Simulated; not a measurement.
**Notes on CsZrCuS3**

```
Cs Zr Cu S
1.0
     3.82016    0.02111    0.00206
     1.86724   -7.62277   -0.04059
    -0.00540   -0.05368   -9.99018
Cs Zr Cu S
2 2 2 6
Direct
  0.77099 0.52348 0.75196
  0.25618 0.49707 0.25902
  0.98867 0.98188 0.00315
  0.95647 0.99833 0.49337
  0.47342 0.06703 0.74951
  0.54619 0.95328 0.25880
  0.40259 0.23730 0.94456
  0.59899 0.76611 0.45885
  0.60667 0.77216 0.05110
  0.35181 0.24127 0.56142
  0.04030 0.87521 0.74638
  0.90992 0.12677 0.26733
```

Method: PBE, collinear spin; PAW, plane waves to 420 eV, 5×3×2 (shifted by 0.5, 0.5, 0.5 steps) mesh, gaussian occupations (width 0.0161 eV), atoms fixed.

The state carries no moments; the state need not be the lowest.

(1) Is it stable against the elements?

(2) Which orbitals make up the band edges?

(3) Is the cell too large or too small?

(4) Metal or insulator? Give the gap.

(5) Describe some of the short contacts.

(6) Where is the largest force?

Origin: a cell with some sites substituted, so it need not be a known compound. Caveats: an odd or shifted mesh can miss the band edges, so this level's true gap may be smaller; atoms or cell far from equilibrium.

Run time, from a saved density: 93 s on 2 threads of Arm Neoverse V2 (shared host), peak memory 0.86 GiB. The time holds forces, stress, DOS, ELF.

Answers

(1) -1.22 eV an atom against the elements' usual phases (free molecules for gases, crystals otherwise, with no correction for O₂ or N₂), so it is bound against them; other compounds may still compete. Relaxing would lower it.

(2) Within 0.7 eV of the edges, the states project mainly on S p (50 %) and Cu d (40 %) below the gap and on Zr d (73 %) and S p (16 %) above it.

(3) The pressure is -1.5 GPa (compression positive), so with the atoms held at these fractions the cell would first shrink; the forces are large, so a full relaxation may end otherwise. The principal stresses -3.4, -1.4, 0.3 GPa differ, so its shape would change too.

(4) The gap on the k mesh is 1.17 eV; the mesh may miss the band edges, so the true gap of this level can be smaller.

(5) Cu–S at 2.16 Å: least valence density 0.66 e/Å³ and ELF 0.34 there. Zr–S at 2.45 Å: least valence density 0.53 e/Å³ and ELF 0.30 there. Zr–Cu at 2.89 Å: least valence density 0.21 e/Å³ and ELF 0.20 there. Both are smooth PAW fields, read partly inside the augmentation spheres.

(6) The largest is on Zr3: 2.09 eV/Å, components (-0.02, -1.65, 1.27). It makes 128° with the line to a nearest neighbour, S9 at 2.48 Å.
